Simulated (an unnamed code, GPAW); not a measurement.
## A script for CsH (GLLB-SC)

These are simulated results from GPAW 26.7.0, not measurements. The cell was built from a prototype and was relaxed with r2SCAN in plane waves (unnamed code). Not every such cell is a known phase. All runs are without spin polarisation.

The symmetry is P6_3/mmc (No. 194, hexagonal); a = 5.339 Å, c = 6.352 Å in the conventional setting, 39.20 Å³ an atom. Cs has 5 H at 3.08–3.18 Å; H has 5 Cs at 3.08–3.18 Å.

GLLB-SC is a model potential. Its fundamental gap is the Kohn-Sham gap plus a derivative discontinuity, which the script evaluates at the band edges among the listed k points. Its total energy isn't variational and serves nothing here.

Input script:

```python
import json
from ase import Atoms
from gpaw import GPAW, PW, FermiDirac

atoms = Atoms(['Cs', 'Cs', 'H', 'H'],
              cell=[[5.339369, 0.0, 0.0], [-2.669684, 4.624029, 0.0], [0.0, 0.0, 6.351575]],
              scaled_positions=[[0.333333, 0.666667, 0.25], [0.666667, 0.333333, 0.75], [0.666667, 0.333333, 0.25], [0.333333, 0.666667, 0.75]],
              pbc=True)
calc = GPAW(mode=PW(400), xc='GLLBSC', kpts={'size': (6, 6, 4), 'gamma': True},
            occupations=FermiDirac(0.02), maxiter=100, legacy_gpaw=True, txt='gpaw.txt')
atoms.calc = calc
res = {'energy': atoms.get_potential_energy(force_consistent=True)}
res['electrons'] = calc.get_number_of_electrons()
res['k'] = calc.get_ibz_k_points().tolist()
res['levels'] = [calc.get_eigenvalues(kpt=i).tolist() for i in range(len(res['k']))]
points = [[0.0, 0.0, 0.0], [0.5, 0.0, 0.0], [0.333333, 0.333333, 0.0], [0.0, 0.0, 0.5], [0.5, 0.0, 0.5], [0.333333, 0.333333, 0.5], [0.0, 0.359375, 0.369792], [0.5, 0.0, 0.45]]
bands = calc.fixed_density(kpts=points, symmetry='off', nbands=round(res['electrons']) // 2 + 6, convergence={'bands': -2}, txt='bands.txt')
res['points'] = [bands.get_eigenvalues(kpt=i).tolist() for i in range(len(points))]
homo, lumo = bands.get_homo_lumo()
potential = calc.hamiltonian.xc.response.calculate_discontinuity_potential(homo, lumo)
res['discontinuity'] = bands.hamiltonian.xc.response.calculate_discontinuity(potential)
json.dump(res, open('results.json', 'w'))
print('free energy (eV):', round(res['energy'], 5))
```

Command: `python run.py`.

The log gpaw.txt, trimmed of paths, versions and times, then the last line on the terminal. An iter line gives the energy in eV and the logarithms of the changes of orbitals (plane waves alone) and density (c: converged):

```
___ ___ ___ _ _ _
 |   |   |_  | | | |

 | | | | | . | | | |

 |__ |  _|___|_____|  26.7.0
 |___|_|

Input parameters:
  kpts: {gamma: True,
         size: (6, 6, 4)}
  maxiter: 100
  mode: {ecut: 400.0,
         name: pw}
  occupations: {fixmagmom: False,
                name: fermi-dirac,
                width: 0.02}
  xc: GLLBSC

System changes: positions, numbers, cell, pbc, initial_charges, initial_magmoms

Initialize ...

species:
  Cs:
    name:    Caesium
    Z:       55.0
    valence: 9
    core:    46
    charge:  0.0  # [|e|]
    compensation charges:
      type: gauss
      rc: 0.33  # [Å]
      lmax: 2
    cutoffs:
      filter: 2.06  # [Å]
      core: 2.51  # [Å]
    projectors
    | kind |    occ | energy [eV] | rcut [Å] |

    |------|--------|-------------|----------|

    |   5s |  2.000 |     -26.300 |    1.164 |

    |   6s |  1.000 |      -2.756 |    1.164 |

    |   5p |  6.000 |     -13.212 |    1.058 |

    |    p |        |      13.999 |    1.058 |

    |    d |        |       0.000 |    1.058 |

    Using partial waves for Cs as LCAO basis

  H:
    name:    Hydrogen
    Z:       1.0
    valence: 1
    core:    0
    charge:  0.0  # [|e|]
    compensation charges:
      type: gauss
      rc: 0.15  # [Å]
      lmax: 2
    cutoffs:
      filter: 0.85  # [Å]
      core: 0.53  # [Å]
    projectors
    | kind |    occ | energy [eV] | rcut [Å] |

    |------|--------|-------------|----------|

    |   1s |  1.000 |     -10.450 |    0.476 |

    |    s |        |      16.761 |    0.476 |

    |    p |        |       0.000 |    0.476 |

    Using partial waves for H as LCAO basis

Reference energy: -423454.336896  # eV

Spin-paired calculation

Convergence criteria:
 Maximum [total energy] change in last 3 cyles: 0.0005 eV / valence electron
 Maximum integral of absolute [dens]ity change: 0.0001 electrons / valence electron
 Maximum integral of absolute [eigenst]ate change: 4e-08 eV^2 / valence electron
 Maximum number of scf [iter]ations: 100
 (Square brackets indicate name in SCF output, whereas a 'c' in
 the SCF output indicates the quantity has converged.)

Symmetries present (total): 2

  ( 1  0  0)  (-1  0  0)
  ( 0  1  0)  ( 0 -1  0)
  ( 0  0  1)  ( 0  0 -1)

144 k-points: 6 x 6 x 4 Monkhorst-Pack grid + [1/12,1/12,1/8]
76 k-points in the irreducible part of the Brillouin zone
       k-points in crystal coordinates                weights
   0:     0.00000000    0.00000000    0.00000000          1/144
   1:     0.00000000    0.00000000    0.25000000          2/144
   2:     0.00000000    0.00000000    0.50000000          1/144
   3:     0.00000000    0.16666667   -0.25000000          2/144
   4:     0.00000000    0.16666667    0.00000000          2/144
   5:     0.00000000    0.16666667    0.25000000          2/144
   6:     0.00000000    0.16666667    0.50000000          2/144
   7:     0.00000000    0.33333333   -0.25000000          2/144
   8:     0.00000000    0.33333333    0.00000000          2/144
   9:     0.00000000    0.33333333    0.25000000          2/144
          ...
  75:     0.50000000    0.50000000    0.50000000          1/144

Wave functions: Plane wave expansion
  Cutoff energy: 400.000 eV
  Number of coefficients (min, max): 2828, 2879
  Pulay-stress correction: 0.000000 eV/Ang^3 (de/decut=0.000000)
  Using FFTW library
  ScaLapack parameters: grid=1x1, blocksize=None
  Wavefunction extrapolation:
    Improved wavefunction reuse through dual PAW basis

Occupation numbers: Fermi-Dirac:
  width: 0.0200  # eV

Eigensolver
   Davidson(niter=2)

Densities:
  Coarse grid: 25*25*30 grid
  Fine grid: 50*50*60 grid
  Total Charge: 0.000000

Density mixing:
  Method: separate
  Backend: msr1
  Linear mixing parameter: 0.05
  old densities: 10
  Width of damping distribution: 1.1
  Damping of long wavelength oscillations: 20

Hamiltonian:
  XC and Coulomb potentials evaluated on a 50*50*60 grid
  Using the GLLBSC Exchange-Correlation functional
  External potential:
    NoExternalPotential

XC parameters: GLLBSC functional being used consists of
  -----------------------------------------------------------------------
  | Weight | Module     | Description                                   |

  -----------------------------------------------------------------------
  |  1.000 | SCREENING  | GGA_X_PBE_SOL with 2 nearest neighbor stencil |

  |  1.000 | RESPONSE   | eps=0.0500 eV                                 |

  |  1.000 | XC         | GGA_C_PBE_SOL with 2 nearest neighbor stencil |

  -----------------------------------------------------------------------

Total number of cores used: 1

Number of atoms: 4
Number of atomic orbitals: 12
Number of bands in calculation: 12
Number of valence electrons: 20
Bands to converge: occupied

... initialized

Initializing position-dependent things.

Density initialized from atomic densities
Creating initial wave functions:
  12 bands from LCAO basis set
Positions:
   0 Cs    -0.000002    3.082688    1.587894    ( 0.0000,  0.0000,  0.0000)
   1 Cs     2.669687    1.541341    4.763681    ( 0.0000,  0.0000,  0.0000)
   2 H      2.669687    1.541341    1.587894    ( 0.0000,  0.0000,  0.0000)
   3 H     -0.000002    3.082688    4.763681    ( 0.0000,  0.0000,  0.0000)

Unit cell:
           periodic     x           y           z      points  spacing
  1. axis:    yes    5.339369    0.000000    0.000000    25     0.1850
  2. axis:    yes   -2.669684    4.624029    0.000000    25     0.1850
  3. axis:    yes    0.000000    0.000000    6.351575    30     0.2117

  Lengths:   5.339369   5.339369   6.351575
  Angles:   90.000000  90.000000 119.999996

Effective grid spacing dv^(1/3) = 0.2030

iter:   1   -20.620796
iter:   2   -12.292377   -0.67  -0.73
iter:   3   -12.166984   -1.06  -0.76
iter:   4    -9.270983   -1.06  -0.99
iter:   5    -9.721387   -2.23  -1.12
iter:   6    -9.158432   -1.40  -1.19
iter:   7    -8.956164   -2.37  -1.36
iter:   8    -8.967354   -3.24  -2.17
iter:   9    -9.022986   -3.92  -2.17
iter:  10    -9.015578   -4.90  -2.61
iter:  11    -9.019102c  -5.53  -2.84
iter:  12    -9.014886c  -5.35  -2.92
iter:  13    -9.011644c  -6.66  -3.64
iter:  14    -9.011123c  -7.60c -4.25c

Converged after 14 iterations.

Energy contributions relative to reference atoms: (reference = -423454.336896)

Kinetic:         -5.649092
Potential:       +8.071671
External:        +0.000000
XC:             -11.503382
Entropy (-ST):   -0.000000
Local:           +0.069679
SIC:             +0.000000
--------------------------
Free energy:     -9.011123
Extrapolated:    -9.011123

GLLBSC response reference energy: -0.27659 eV (from HOMO)

Showing only first 2 kpts
 Kpt  Band  Eigenvalues  Occupancy
  0     8     -1.20819    2.00000
  0     9     -0.99099    2.00000
  0    10      5.82768    0.00000
  0    11      8.34508    0.00000

  1     8     -0.97808    2.00000
  1     9     -0.84161    2.00000
  1    10      5.84237    0.00000
  1    11      6.53037    0.00000

Fermi level: 0.48992

Gap: 4.900 eV
Transition (v -> c):
  (s=0, k=57, n=9, [0.33, 0.33, 0.50]) -> (s=0, k=49, n=10, [0.33, 0.00, 0.50])
Direct/indirect transitions are different
Direct gap: 4.959 eV
Transition at: (s=0, k=64, n=9, [0.50, 0.00, 0.50])

free energy (eV): -9.01112
```

The gap in the log is over the mesh alone; results.json adds the listed points. GLLB-SC gives a gap of 7.06 eV (4.883 eV Kohn-Sham over the listed points plus 2.181 eV discontinuity). On the same cell, plane-wave PBE (unnamed code, 6×6×4 k points and the special points) gives a gap of 2.94 eV and r2SCAN a gap of 3.20 eV; on shared hosts these took about 2.9 and 6 core-seconds on the 4-atom cell. Spin-orbit coupling, left out in all these runs, can cut or reorder the gap by tenths of an eV, up to about 1 eV with Pb or Bi.

Spin-orbit coupling is left out.
